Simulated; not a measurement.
## Structure relaxation of Ca3Sb

These are results of DFT PBE, scalar-relativistic, plane waves, PAW, not measurements. Cutoff 420 eV, Γ-centred k mesh, Gaussian smearing, no spin polarisation in the final step.

Ca3Sb was placed on the A15 structure type (Pm-3n, No. 223), with Sb in place of Si, Ca in place of Cr, at a guessed volume.

```xyz
8
Lattice="6.1552 0.0000 0.0000 0.0000 6.1552 0.0000 0.0000 0.0000 6.1552" Properties=species:S:1:pos:R:3 pbc="T T T"
Ca    0.0000    3.0776    1.5388
Ca    0.0000    3.0776    4.6164
Ca    1.5388    0.0000    3.0776
Ca    4.6164    0.0000    3.0776
Ca    3.0776    4.6164    0.0000
Ca    3.0776    1.5388    0.0000
Sb    0.0000    0.0000    0.0000
Sb    3.0776    3.0776    3.0776
```

Steps on the 6×6×6 mesh (8 atoms). 4 of 5 steps are shown, and the free energy counts from the last. Trial steps that were taken back and renewals of the plane-wave basis can be among the rows.

| step | ΔF (meV/atom) | V (Å³/atom) | P (GPa) |
| --- | --- | --- | --- |
| 1 | 31.9 | 29.15 | 3.10 |
| 2 | 2.3 | 31.76 | 0.72 |
| 3 | 0.3 | 32.63 | 0.07 |
| 5 | 0.0 | 32.73 | 0.00 |

A final relaxation ran on a 6×6×6 mesh. The relaxed crystal, Pm-3n (No. 223):

```
Ca Sb
1.0
     6.39731    0.00000    0.00000
     0.00000    6.39731    0.00000
     0.00000    0.00000    6.39731
Ca Sb
6 2
Direct
  0.00000 0.50000 0.25000
  0.00000 0.50000 0.75000
  0.25000 0.00000 0.50000
  0.75000 0.00000 0.50000
  0.50000 0.75000 0.00000
  0.50000 0.25000 0.00000
  0.00000 0.00000 0.00000
  0.50000 0.50000 0.50000
```

| Item | Value |
| --- | --- |
| Volume per atom | 32.73 Å³ |
| Density | 3.07 g/cm³ |
| Energy over the elements | -0.35 eV/atom |
| Gap on the 6×6×6 mesh | 0 eV (a metal) |

Formation energies are uncorrected and refer to the elements' standard structures at the same level.

The final run used a 6×6×6 mesh on its 8-atom cell and 0.10 eV smearing. The k mesh leaves about 4 meV/atom of noise in metals. Spin–orbit coupling is left out.

Symmetry constrained the relaxation, so the result can be a saddle point.

Cost: 3 runs of about 1 core-minutes in all, on Intel Xeon 6975P-C (Granite Rapids) (shared hosts).